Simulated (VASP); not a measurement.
# Y (Pm-3m) in VASP: further runs

Runs on Y. Level: PBE. Tasks: single point.

Everything below comes from runs of VASP 6.6.1. Logs are shortened: lines on timing, memory, paths and dates and some standing lists are left out, and cuts for length are marked.

## 1. The crystal as given

The structure is cubic, space group Pm-3m (No. 221). The conventional cell has a = 3.266 Å, b = 3.266 Å, c = 3.266 Å, α = 90.00°, β = 90.00°, γ = 90.00°. Y (site symmetry m-3m) is surrounded by 6 Y at 3.27 Å.

This isn't the form of Y at room conditions, which is hcp.

## 2. Single point, PBE

Contents of INCAR:

```
SYSTEM = Y
PREC     = Accurate       ! precision mode
ENCUT    = 520            ! plane-wave cutoff, eV
EDIFF    = 1E-6           ! SCF threshold, eV
ISMEAR   = -1             ! smearing method
SIGMA    = 0.08           ! smearing width, eV
LREAL    = .False.        ! projectors in reciprocal space
LASPH    = .True.         ! aspherical terms in the spheres
NELM     = 80             ! most SCF steps
ALGO     = Fast           ! electronic algorithm
ISIF     = 2              ! what is computed and relaxed
LWAVE    = .False.        ! write WAVECAR
LCHARG   = .False.        ! write CHGCAR
GGA      = PE             ! functional
NBANDS   = 12             ! bands
```

Contents of KPOINTS:

```
regular mesh
0
Gamma
  11 11 11
  0 0 0
```

Contents of POSCAR:

```
Y
1.0
    3.2657968366      0.0000000000      0.0000000000
    0.0000000000      3.2657968366      0.0000000000
    0.0000000000      0.0000000000      3.2657968366
Y
1
Direct
    0.0000000000      0.0000000000      0.0000000000
```

Potentials or basis: VASP PAW PBE potentials, release 64 (Y_sv).

Started as:

```
cat potpaw_PBE.64/Y_sv/POTCAR > POTCAR
mpirun -np 1 vasp_std > vasp.out
```

OUTCAR:

```text
SYSTEM = Y
   PREC = Accurate
   ENCUT = 520
   EDIFF = 1E-6
   ISMEAR = -1
   LREAL = .False.
   LASPH = .True.
   NELM = 80
   ISIF = 2
   GGA = PE

 ion  position               nearest neighbor table
   1  0.000  0.000  0.000-

  LATTYP: Found a simple cubic cell.
 ALAT       =     3.2657968366

  Lattice vectors:

 A1 = (   3.2657968366,   0.0000000000,   0.0000000000)
 A2 = (   0.0000000000,   3.2657968366,   0.0000000000)
 A3 = (   0.0000000000,   0.0000000000,   3.2657968366)

Analysis of symmetry for initial positions (statically):
=====================================================================
 Subroutine PRICEL returns:
 Original cell was already a primitive cell.

 Routine SETGRP: Setting up the symmetry group for a
 simple cubic supercell.

 Subroutine GETGRP returns: Found 48 space group operations
 (whereof 48 operations were pure point group operations)
 out of a pool of 48 trial point group operations.

The static configuration has the point symmetry O_h .

Analysis of symmetry for dynamics (positions and initial velocities):
=====================================================================
 Subroutine PRICEL returns:
 Original cell was already a primitive cell.

 Routine SETGRP: Setting up the symmetry group for a
 simple cubic supercell.

 Subroutine GETGRP returns: Found 48 space group operations
 (whereof 48 operations were pure point group operations)
 out of a pool of 48 trial point group operations.

The dynamic configuration has the point symmetry O_h .

 Subroutine INISYM returns: Found 48 space group operations
 (whereof 48 operations are pure point group operations),
 and found     1 'primitive' translations

----------------------------------------------------------------------------------------

                                     Primitive cell

  volume of cell :      34.8311

  direct lattice vectors                    reciprocal lattice vectors
     3.265796837  0.000000000  0.000000000     0.306203983  0.000000000  0.000000000
     0.000000000  3.265796837  0.000000000     0.000000000  0.306203983  0.000000000
     0.000000000  0.000000000  3.265796837     0.000000000  0.000000000  0.306203983

  length of vectors
     3.265796837  3.265796837  3.265796837     0.306203983  0.306203983  0.306203983

  position of ions in fractional coordinates (direct lattice)
     0.000000000  0.000000000  0.000000000

  ion indices of the primitive-cell ions
   primitive index   ion index
                 1           1

----------------------------------------------------------------------------------------

 KPOINTS: regular mesh

Automatic generation of k-mesh.
 Grid dimensions read from file:
 generate k-points for:   11   11   11

 Generating k-lattice:

  Cartesian coordinates                     Fractional coordinates (reciprocal lattice)
     0.027836726  0.000000000  0.000000000     0.090909091  0.000000000  0.000000000
     0.000000000  0.027836726  0.000000000     0.000000000  0.090909091  0.000000000
     0.000000000  0.000000000  0.027836726     0.000000000  0.000000000  0.090909091

  Length of vectors
     0.027836726  0.027836726  0.027836726

  Shift w.r.t. Gamma in fractional coordinates (k-lattice)
     0.000000000  0.000000000  0.000000000

 Subroutine IBZKPT returns following result:
 ===========================================

 Found     56 irreducible k-points:

 Following reciprocal coordinates:
            Coordinates               Weight
  0.000000  0.000000  0.000000      1.000000
  0.090909  0.000000  0.000000      6.000000
  0.181818  0.000000  0.000000      6.000000
  0.272727  0.000000  0.000000      6.000000
  0.363636  0.000000  0.000000      6.000000
  0.454545  0.000000  0.000000      6.000000
[... 16 lines left out ...]
  0.181818  0.090909  0.090909     24.000000
  0.272727  0.090909  0.090909     24.000000
 [... further k-points ...]
   k-points           NKPTS =     56   k-points in BZ     NKDIM =     56   number of bands    NBANDS=     12
   number of dos      NEDOS =    301   number of ions     NIONS =      1
   total plane-waves  NPLWV =  13824
   dimension x,y,z NGX =    24 NGY =   24 NGZ =   24
   dimension x,y,z NGXF=    48 NGYF=   48 NGZF=   48
   ions per type =               1
   NGX,Y,Z   is equivalent  to a cutoff of  12.22, 12.22, 12.22 a.u.
   NGXF,Y,Z  is equivalent  to a cutoff of  24.43, 24.43, 24.43 a.u.
 SYSTEM =  Y
   PREC   = accura    normal or accurate (medium, high low for compatibility)
   ISTART =      0    job   : 0-new  1-cont  2-samecut
   ICHARG =      2    charge: 1-file 2-atom 10-const
   ISPIN  =      1    spin polarized calculation?
   LNONCOLLINEAR =      F non collinear calculations
   LSORBIT =      F    spin-orbit coupling
   LASPH  =      T    aspherical Exc in radial PAW
   ENCUT  =  520.0 eV  38.22 Ry    6.18 a.u.   6.07  6.07  6.07*2*pi/ulx,y,z
   NELM   =     80;   NELMIN=  2; NELMDL= -5     # of ELM steps
   EDIFF  = 0.1E-05   stopping-criterion for ELM
   LREAL  =      F    real-space projection
   EDIFFG = 0.1E-04   stopping-criterion for IOM
   NSW    =      0    number of steps for IOM
   IBRION =     -1    ionic relax: 0-MD 1-quasi-New 2-CG
   NFREE  =      0    steps in history (QN), initial steepest desc. (CG)
   ISIF   =      2    stress and relaxation
   ISYM   =      2    0-nonsym 1-usesym 2-fastsym
   POTIM  = 0.5000    time-step for ionic-motion
   TEBEG  =    0.0;   TEEND  =   0.0 temperature during run
   PSTRESS=    0.0 pullay stress
   NELECT =      11.0000    total number of electrons
   NUPDOWN=      -1.0000    fix difference up-down
   EMIN   =  10.00;   EMAX   =-10.00  energy-range for DOS
   EFERMI =   0.00;   METHOD = LEGACY
   ISMEAR =    -1;   SIGMA  =   0.08  broadening in eV -4-tet -1-fermi 0-gaus
   EFERMI_NEDOS =   21; number of points for ismear=-14 and -15
   IALGO  =     68    algorithm
   IMIX   =      4    mixing-type and parameters
     AMIX     =   0.40;   BMIX     =  1.00
     AMIX_MAG =   1.60;   BMIX_MAG =  1.00
  volume/ion in A,a.u.               =      34.83       235.05
  Fermi-wavevector in a.u.,A,eV,Ry     =   1.114850  2.106762 16.910562  1.242891
  Thomas-Fermi vector in A             =   2.251449
   LORBIT       =      0    0 simple, 1 ext, 2 COOP (PROOUT), +10 PAW based schemes
   GGA     = PE    functional components
   LHFCALC =     F    Hartree Fock is set to
   AEXX    =    0.0000 exact exchange contribution
   IVDW    =     0    specifies the selected vdW correction
   LEPSILON=     F    determine dielectric tensor
   LRPA    =     F    only Hartree local field effects (RPA)
 non-spin polarized calculation
 RMM-DIIS sequential band-by-band and
  energy-cutoff  :      520.00
  volume of cell :       34.83
 maximum number of plane-waves:       954
   NGX = 13   NGY = 13   NGZ = 13

 number of electron      10.9999998 magnetization

 Free energy of the ion-electron system (eV)
  ---------------------------------------------------
  ext. energy  EPLUGINS =         0.00000000
  ---------------------------------------------------
  free energy    TOTEN  =        -5.66396764 eV

  energy without entropy =       -5.61143051  energy(sigma->0) =       -5.63769907

 E-fermi :   2.7118     XC(G=0):  -9.1502

 val. band max:        2.6947348478   @ k =   0.2727   0.2727   0.0000
 cond. band min:       2.7191093199   @ k =   0.2727   0.0909   0.0909
 fundamental gap:      0.0243744721
 Fermi energy:         2.7117643731

 k-point     1 :       0.0000    0.0000    0.0000
  band No.  band energies     occupation
      1     -40.2995      2.00000
      2     -19.9456      2.00000
      3     -19.9456      2.00000
      4     -19.9456      2.00000
      5      -1.7580      2.00000
      6       2.1076      1.99895
      7       2.1076      1.99895
      8       7.8919      0.00000
      9       7.8919      0.00000
     10       7.8919      0.00000
     11      12.8112      0.00000
     12      12.8112      0.00000

 k-point     2 :       0.0909    0.0000    0.0000
  band No.  band energies     occupation
      1     -40.2943      2.00000
      2     -20.0042      2.00000
      3     -19.9407      2.00000
      4     -19.9407      2.00000
      5      -1.5976      2.00000
      6       2.1561      1.99808
      7       2.2450      1.99417
      8       7.5900      0.00000
      9       7.5900      0.00000
     10       7.9112      0.00000
     11      12.0485      0.00000
     12      13.1987      0.00000

 k-point     3 :       0.1818    0.0000    0.0000
  band No.  band energies     occupation
      1     -40.2802      2.00000
      2     -20.1582      2.00000
      3     -19.9275      2.00000
      4     -19.9275      2.00000
      5      -1.1517      2.00000
      6       2.2915      1.98960
      7       2.6031      1.59086
      8       6.9344      0.00000
      9       6.9344      0.00000
     10       7.9638      0.00000
     11      10.7688      0.00000
     12      14.0933      0.00000

 k-point     4 :       0.2727    0.0000    0.0000
  band No.  band energies     occupation
      1     -40.2617      2.00000
      2     -20.3536      2.00000
      3     -19.9101      2.00000
      4     -19.9101      2.00000
      5      -0.5064      2.00000
      6       2.4813      1.89380
      7       2.9777      0.06951
      8       6.2647      0.00000
      9       6.2647      0.00000
     10       8.0341      0.00000
     11       9.8574      0.00000
     12      14.2470      0.00000

 k-point     5 :       0.3636    0.0000    0.0000
  band No.  band energies     occupation
      1     -40.2446      2.00000
      2     -20.5274      2.00000
      3     -19.8940      2.00000
      4     -19.8940      2.00000
      5       0.2251      2.00000
      6       2.6706      1.25148
      7       3.0387      0.03302
      8       5.7561      0.00000
      9       5.7561      0.00000
     10       8.1004      0.00000
     11       9.7189      0.00000
     12      13.2503      0.00000
[... 228 lines left out ...]
      1     -40.1713      2.00000
      2     -20.5339      2.00000
      3     -20.5323      2.00000
      4     -19.8265      2.00000
      5       0.9604      2.00000
      6       2.7833      0.58041
      7       5.9997      0.00000
      8       6.0205      0.00000
      9       6.0821      0.00000
     10       6.0938      0.00000
     11       9.4838      0.00000
     12      13.2170      0.00000

 k-point    22 :       0.0909    0.0909    0.0909
  band No.  band energies     occupation
      1     -40.2839      2.00000
      2     -20.0004      2.00000
      3     -19.9906      2.00000
      4     -19.9906      2.00000
      5      -1.2798      2.00000
      6       2.3897      1.96492
      7       2.3897      1.96492
      8       7.1341      0.00000
      9       7.3735      0.00000
     10       7.3735      0.00000
     11      12.6318      0.00000
     12      12.9265      0.00000

 k-point    23 :       0.1818    0.0909    0.0909
  band No.  band energies     occupation
      1     -40.2699      2.00000
      2     -20.1470      2.00000
      3     -19.9828      2.00000
      4     -19.9769      2.00000
      5      -0.8412      2.00000
      6       2.5250      1.82343
      7       2.7572      0.72365
      8       6.5260      0.00000
      9       6.6673      0.00000
     10       7.4061      0.00000
     11      11.4909      0.00000
     12      13.4027      0.00000

 k-point    24 :       0.2727    0.0909    0.0909
  band No.  band energies     occupation
      1     -40.2515      2.00000
      2     -20.3407      2.00000
      3     -19.9646      2.00000
      4     -19.9588      2.00000
      5      -0.2089      2.00000
      6       2.7191      0.95413
      7       3.0978      0.01592
      8       5.9434      0.00000
      9       6.0117      0.00000
     10       7.4966      0.00000
     11      10.4713      0.00000
     12      14.1391      0.00000

 [... further k-points ...]
[... 5 lines left out ...]
  --------------------------------------------------------------------------------------
  -------------------------------------------------------------------------------------
  Total       -0.0091197     -0.0091197     -0.0091197      0.0000000      0.0000000     -0.0000000
  in kB       -0.4194913     -0.4194913     -0.4194913      0.0000000      0.0000000     -0.0000000
  external PRESSURE =      -0.4194913 kB  Pullay stress =       0.0000000 kB

 VOLUME and BASIS-vectors are now :
 -----------------------------------------------------------------------------
  energy-cutoff  :      520.00
  volume of cell :       34.83
      direct lattice vectors                 reciprocal lattice vectors
     3.265796837  0.000000000  0.000000000     0.306203983  0.000000000  0.000000000
     0.000000000  3.265796837  0.000000000     0.000000000  0.306203983  0.000000000
     0.000000000  0.000000000  3.265796837     0.000000000  0.000000000  0.306203983

 POSITION                                       TOTAL-FORCE (eV/Angst)
 -----------------------------------------------------------------------------------
      0.00000      0.00000      0.00000         0.000000      0.000000      0.000000
 -----------------------------------------------------------------------------------
    total drift:                                0.000000      0.000000      0.000000

  FREE ENERGIE OF THE ION-ELECTRON SYSTEM (eV)
  ---------------------------------------------------
  free  energy   TOTEN  =        -5.6639676403 eV

  energy  without entropy=       -5.6114305067  energy(sigma->0) =       -5.63769907
```

Run time: 11 s. Hardware: 1 thread of Intel Xeon Platinum 8559C (Emerald Rapids), shared host; peak memory 0.15 GiB.

What came out:

- Free energy: -5.6640 eV
- Pressure: 0.0 GPa
- Band gap on the k mesh: none (metal or under the smearing width)

[end of part 1 of 2]
